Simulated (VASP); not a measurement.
# MgSe in VASP: further runs

Runs on MgSe. Level: PBE. Tasks: work function.

Everything below comes from runs of VASP 6.6.1. Logs are shortened: lines on timing, memory, paths and dates and some standing lists are left out, and cuts for length are marked.

**1. The structure**

The cell holds a slab with vacuum, 8 atoms: a = 3.892 Å, b = 3.892 Å, c = 22.256 Å, α = 90.00°, β = 90.00°, γ = 90.00°.

The cell was built by a generator and needn't be a form met in nature.

**2. Work function, PBE**

INCAR reads:

```
SYSTEM = MgSe
PREC     = Accurate       ! precision mode
ENCUT    = 700            ! plane-wave cutoff, eV
EDIFF    = 1E-6           ! SCF threshold, eV
ISMEAR   = 0              ! smearing method
SIGMA    = 0.03           ! smearing width, eV
LREAL    = .FALSE.        ! projectors in reciprocal space
LASPH    = .TRUE.         ! aspherical terms in the spheres
NELM     = 80             ! most SCF steps
ALGO     = Normal         ! electronic algorithm
ISIF     = 2              ! what is computed and relaxed
LWAVE    = .FALSE.        ! write WAVECAR
LCHARG   = .TRUE.         ! write CHGCAR
LDIPOL   = .TRUE.       
IDIPOL   = 3            
DIPOL    = 0.5 0.5 0.500
GGA      = PE             ! functional
LVHAR    = .TRUE.       
LVACPOTAV= .TRUE.       
KPAR     = 2
```

KPOINTS reads:

```
Automatic mesh
0
G
  7 7 1
  0 0 0
```

POSCAR reads:

```
MgSe                                    
1.0
    3.8919440500      0.0000000000      0.0000000000
    0.0000000000      3.8919440500      0.0000000000
    0.0000000000      0.0000000000     22.2560600000
  Mg              Se            
     4     4
Direct
     0.0000000000000000    1.0000000000000000    0.3226179674910530
     0.5000000000000000    0.5000000000000000    0.4323225197843622
     0.0000000000000000    1.0000000000000000    0.5676774802156378
     0.5000000000000000    0.5000000000000000    0.6773820325089471
     0.5000000000000000    0.5000000000000000    0.3093270556428290
     0.0000000000000000    0.0000000000000000    0.4407327166163246
     0.5000000000000000    0.5000000000000000    0.5592672833836753
     0.0000000000000000    1.0000000000000000    0.6906729443571710
```

Potentials or basis: VASP PAW PBE potentials, release 64 (Mg, Se).

Run with:

```bash
cat potpaw_PBE.64/Mg/POTCAR potpaw_PBE.64/Se/POTCAR > POTCAR
mpirun -np 2 vasp_std > vasp.out
```

OUTCAR:

```text
SYSTEM = MgSe
   PREC = Accurate
   ENCUT = 700
   EDIFF = 1E-6
   ISMEAR = 0
   LREAL = .FALSE.
   LASPH = .TRUE.
   NELM = 80
   ISIF = 2
   GGA = PE

 ion  position               nearest neighbor table
   1  0.000  0.000  0.323-   6 2.63   5 2.77   5 2.77   5 2.77   5 2.77
   2  0.500  0.500  0.432-   5 2.74   6 2.76   6 2.76   6 2.76   6 2.76   7 2.83
   3  0.000  0.000  0.568-   8 2.74   7 2.76   7 2.76   7 2.76   7 2.76   6 2.83
   4  0.500  0.500  0.677-   7 2.63   8 2.77   8 2.77   8 2.77   8 2.77
   5  0.500  0.500  0.309-   2 2.74   1 2.77   1 2.77   1 2.77   1 2.77
   6  0.000  0.000  0.441-   1 2.63   2 2.76   2 2.76   2 2.76   2 2.76   3 2.83
   7  0.500  0.500  0.559-   4 2.63   3 2.76   3 2.76   3 2.76   3 2.76   2 2.83
   8  0.000  0.000  0.691-   3 2.74   4 2.77   4 2.77   4 2.77   4 2.77

  LATTYP: Found a simple tetragonal cell.
 ALAT       =     3.8919440500
 C/A-ratio  =     5.7184943345

  Lattice vectors:

 A1 = (   3.8919440500,   0.0000000000,   0.0000000000)
 A2 = (   0.0000000000,   3.8919440500,   0.0000000000)
 A3 = (   0.0000000000,   0.0000000000,  22.2560600000)

Analysis of symmetry for initial positions (statically):
=====================================================================
 Subroutine PRICEL returns:
 Original cell was already a primitive cell.

 Routine SETGRP: Setting up the symmetry group for a
 simple tetragonal supercell.

 Subroutine GETGRP returns: Found 16 space group operations
 (whereof  8 operations were pure point group operations)
 out of a pool of 16 trial point group operations.

The static configuration has the point symmetry C_4v.
 The point group associated with its full space group is D_4h.

Analysis of symmetry for dynamics (positions and initial velocities):
=====================================================================
 Subroutine PRICEL returns:
 Original cell was already a primitive cell.

 Routine SETGRP: Setting up the symmetry group for a
 simple tetragonal supercell.

 Subroutine GETGRP returns: Found 16 space group operations
 (whereof  8 operations were pure point group operations)
 out of a pool of 16 trial point group operations.

The dynamic configuration has the point symmetry C_4v.
 The point group associated with its full space group is D_4h.

 Subroutine INISYM returns: Found 16 space group operations
 (whereof  8 operations are pure point group operations),
 and found     1 'primitive' translations

----------------------------------------------------------------------------------------

                                     Primitive cell

  volume of cell :     337.1176

  direct lattice vectors                    reciprocal lattice vectors
     3.891944050  0.000000000  0.000000000     0.256941001  0.000000000  0.000000000
     0.000000000  3.891944050  0.000000000     0.000000000  0.256941001  0.000000000
     0.000000000  0.000000000 22.256060000     0.000000000  0.000000000  0.044931583

  length of vectors
     3.891944050  3.891944050 22.256060000     0.256941001  0.256941001  0.044931583

  position of ions in fractional coordinates (direct lattice)
     0.000000000  0.000000000  0.322617967
     0.500000000  0.500000000  0.432322520
     0.000000000  0.000000000  0.567677480
     0.500000000  0.500000000  0.677382033
     0.500000000  0.500000000  0.309327056
     0.000000000  0.000000000  0.440732717
     0.500000000  0.500000000  0.559267283
     0.000000000  0.000000000  0.690672944

  ion indices of the primitive-cell ions
   primitive index   ion index
                 1           1
                 2           2
                 3           3
                 4           4
                 5           5
                 6           6
                 7           7
                 8           8

----------------------------------------------------------------------------------------

 KPOINTS: Automatic mesh

Automatic generation of k-mesh.
 Grid dimensions read from file:
 generate k-points for:    7    7    1

 Generating k-lattice:

  Cartesian coordinates                     Fractional coordinates (reciprocal lattice)
     0.036705857  0.000000000  0.000000000     0.142857143  0.000000000  0.000000000
     0.000000000  0.036705857  0.000000000     0.000000000  0.142857143  0.000000000
     0.000000000  0.000000000  0.044931583     0.000000000  0.000000000  1.000000000

  Length of vectors
     0.036705857  0.036705857  0.044931583

  Shift w.r.t. Gamma in fractional coordinates (k-lattice)
     0.000000000  0.000000000  0.000000000

 Subroutine IBZKPT returns following result:
 ===========================================

 Found     10 irreducible k-points:

 Following reciprocal coordinates:
            Coordinates               Weight
  0.000000  0.000000  0.000000      1.000000
  0.142857  0.000000  0.000000      4.000000
  0.285714  0.000000  0.000000      4.000000
  0.428571  0.000000  0.000000      4.000000
  0.142857  0.142857  0.000000      4.000000
  0.285714  0.142857  0.000000      8.000000
  0.428571  0.142857  0.000000      8.000000
  0.285714  0.285714  0.000000      4.000000
  0.428571  0.285714  0.000000      8.000000
  0.428571  0.428571  0.000000      4.000000
   k-points           NKPTS =     10   k-points in BZ     NKDIM =     10   number of bands    NBANDS=     21
   number of dos      NEDOS =    301   number of ions     NIONS =      8
   total plane-waves  NPLWV = 248832
   dimension x,y,z NGX =    36 NGY =   36 NGZ =  192
   dimension x,y,z NGXF=    72 NGYF=   72 NGZF=  384
   ions per type =               4   4
   NGX,Y,Z   is equivalent  to a cutoff of  15.38, 15.38, 14.34 a.u.
   NGXF,Y,Z  is equivalent  to a cutoff of  30.76, 30.76, 28.68 a.u.
 SYSTEM =  MgSe
   PREC   = accura    normal or accurate (medium, high low for compatibility)
   ISTART =      0    job   : 0-new  1-cont  2-samecut
   ICHARG =      2    charge: 1-file 2-atom 10-const
   ISPIN  =      1    spin polarized calculation?
   LNONCOLLINEAR =      F non collinear calculations
   LSORBIT =      F    spin-orbit coupling
   LASPH  =      T    aspherical Exc in radial PAW
   ENCUT  =  700.0 eV  51.45 Ry    7.17 a.u.   8.40  8.40 48.01*2*pi/ulx,y,z
   NELM   =     80;   NELMIN=  2; NELMDL= -5     # of ELM steps
   EDIFF  = 0.1E-05   stopping-criterion for ELM
   LREAL  =      F    real-space projection
   EDIFFG = 0.1E-04   stopping-criterion for IOM
   NSW    =      0    number of steps for IOM
   IBRION =     -1    ionic relax: 0-MD 1-quasi-New 2-CG
   NFREE  =      0    steps in history (QN), initial steepest desc. (CG)
   ISIF   =      2    stress and relaxation
   ISYM   =      2    0-nonsym 1-usesym 2-fastsym
   POTIM  = 0.5000    time-step for ionic-motion
   TEBEG  =    0.0;   TEEND  =   0.0 temperature during run
   PSTRESS=    0.0 pullay stress
   NELECT =      32.0000    total number of electrons
   NUPDOWN=      -1.0000    fix difference up-down
   EMIN   =  10.00;   EMAX   =-10.00  energy-range for DOS
   EFERMI =   0.00;   METHOD = LEGACY
   ISMEAR =     0;   SIGMA  =   0.03  broadening in eV -4-tet -1-fermi 0-gaus
   EFERMI_NEDOS =   21; number of points for ismear=-14 and -15
   IALGO  =     38    algorithm
   IMIX   =      4    mixing-type and parameters
     AMIX     =   0.40;   BMIX     =  1.00
     AMIX_MAG =   1.60;   BMIX_MAG =  1.00
  volume/ion in A,a.u.               =      42.14       284.37
  Fermi-wavevector in a.u.,A,eV,Ry     =   0.746789  1.411226  7.587876  0.557693
  Thomas-Fermi vector in A             =   1.842692
   LORBIT       =      0    0 simple, 1 ext, 2 COOP (PROOUT), +10 PAW based schemes
   GGA     = PE    functional components
   LHFCALC =     F    Hartree Fock is set to
   AEXX    =    0.0000 exact exchange contribution
   IVDW    =     0    specifies the selected vdW correction
   LEPSILON=     F    determine dielectric tensor
   LRPA    =     F    only Hartree local field effects (RPA)
 non-spin polarized calculation
 Gauss-broadening in eV      SIGMA  =   0.03
  energy-cutoff  :      700.00
  volume of cell :      337.12
 maximum number of plane-waves:     14213
 NGX is ok and might be reduce to    36
   NGX = 17   NGY = 17   NGZ = 97

 dipolmoment           0.000000      0.000000     -0.000000 electrons x Angstroem

 number of electron      32.0000000 magnetization

 dipolmoment           0.000000      0.000000      0.000000 electrons x Angstroem

 Free energy of the ion-electron system (eV)
  ---------------------------------------------------
  ext. energy  EPLUGINS =         0.00000000
  ---------------------------------------------------
  free energy    TOTEN  =       -29.38615911 eV

  energy without entropy =      -29.38615911  energy(sigma->0) =      -29.38615911

 E-fermi :  -1.1515     XC(G=0):  -5.2414

 val. band max:       -1.3081791869   @ k =   0.1429   0.0000   0.0000
 cond. band min:       0.8764861292   @ k =   0.4286   0.4286   0.0000
 fundamental gap:      2.1846653161
 Fermi energy:        -1.1515033269

 k-point     1 :       0.0000    0.0000    0.0000
  band No.  band energies     occupation
      1     -13.7936      2.00000
      2     -13.3231      2.00000
      3     -12.9087      2.00000
      4     -12.6669      2.00000
      5      -4.9585      2.00000
      6      -4.0377      2.00000
[... 13 lines left out ...]
     20       2.3119      0.00000
     21       3.0982      0.00000

 k-point     2 :       0.1429    0.0000    0.0000
  band No.  band energies     occupation
      1     -13.6909      2.00000
      2     -13.2402      2.00000
      3     -12.8469      2.00000
      4     -12.6388      2.00000
      5      -4.8941      2.00000
      6      -4.2924      2.00000
[... 13 lines left out ...]
     20       2.7101      0.00000
     21       3.7189      0.00000
[... 151 lines left out ...]
      5      -5.0618      2.00000
      6      -5.0197      2.00000
[... 13 lines left out ...]
     20       2.5738      0.00000
     21       4.0008      0.00000

 k-point    10 :       0.4286    0.4286    0.0000
  band No.  band energies     occupation
      1     -12.6694      2.00000
      2     -12.6208      2.00000
      3     -12.3009      2.00000
      4     -12.2990      2.00000
      5      -4.9826      2.00000
      6      -4.9778      2.00000
[... 13 lines left out ...]
     20       2.1803      0.00000
     21       3.3860      0.00000

------------------------ aborting loop because EDIFF is reached ----------------------------------------

  FORCE on cell =-STRESS in cart. coord.  units (eV):
  Direction    XX          YY          ZZ          XY          YZ          ZX
  --------------------------------------------------------------------------------------
  -------------------------------------------------------------------------------------
  Total       -2.5939411     -2.5939411      0.0111998      0.0000000      0.0000000      0.0000000
  in kB      -12.3279037    -12.3279037      0.0532281      0.0000000      0.0000000      0.0000000
  external PRESSURE =      -8.2008597 kB  Pullay stress =       0.0000000 kB

 VOLUME and BASIS-vectors are now :
 -----------------------------------------------------------------------------
  energy-cutoff  :      700.00
  volume of cell :      337.12
      direct lattice vectors                 reciprocal lattice vectors
     3.891944050  0.000000000  0.000000000     0.256941001  0.000000000  0.000000000
     0.000000000  3.891944050  0.000000000     0.000000000  0.256941001  0.000000000
     0.000000000  0.000000000 22.256060000     0.000000000  0.000000000  0.044931583

 POSITION                                       TOTAL-FORCE (eV/Angst)
 -----------------------------------------------------------------------------------
      0.00000      0.00000      7.18020         0.000000     -0.000000     -0.003982
      1.94597      1.94597      9.62180         0.000000     -0.000000     -0.000238
      0.00000      0.00000     12.63426         0.000000     -0.000000      0.000238
      1.94597      1.94597     15.07586        -0.000000     -0.000000      0.003982
      1.94597      1.94597      6.88440         0.000000     -0.000000     -0.000135
      0.00000      0.00000      9.80897        -0.000000     -0.000000      0.004295
      1.94597      1.94597     12.44709         0.000000      0.000000     -0.004295
      0.00000      0.00000     15.37166         0.000000      0.000000      0.000135
 -----------------------------------------------------------------------------------
    total drift:                               -0.000000     -0.000000     -0.000000

  FREE ENERGIE OF THE ION-ELECTRON SYSTEM (eV)
  ---------------------------------------------------
  free  energy   TOTEN  =       -29.3861591097 eV

  energy  without entropy=      -29.3861591097  energy(sigma->0) =      -29.38615911

 vacuum level on the upper side and lower side of the slab         4.100         4.100
```

It took 1.9 min on 2 MPI ranks of Intel Xeon Platinum 8488C (Sapphire Rapids), shared host; peak memory 0.57 GiB.

Results:

| Item | Value |
| --- | --- |
| Free energy | -29.3862 eV |
| Largest force | 0.004 eV/Å |
| Band gap on the k mesh | 2.18 eV, indirect (least direct gap 2.25 eV) |
| Ionisation potential of the upper face | 5.41 eV |

Forces in eV/Å, atoms in the order of the input:
```
Mg   0.000  0.000 -0.004
Mg   0.000  0.000  0.000
Mg   0.000  0.000  0.000
Mg   0.000  0.000  0.004
Se   0.000  0.000  0.000
Se   0.000  0.000  0.004
Se   0.000  0.000 -0.004
Se   0.000  0.000  0.000
```

[end of part 1 of 2]
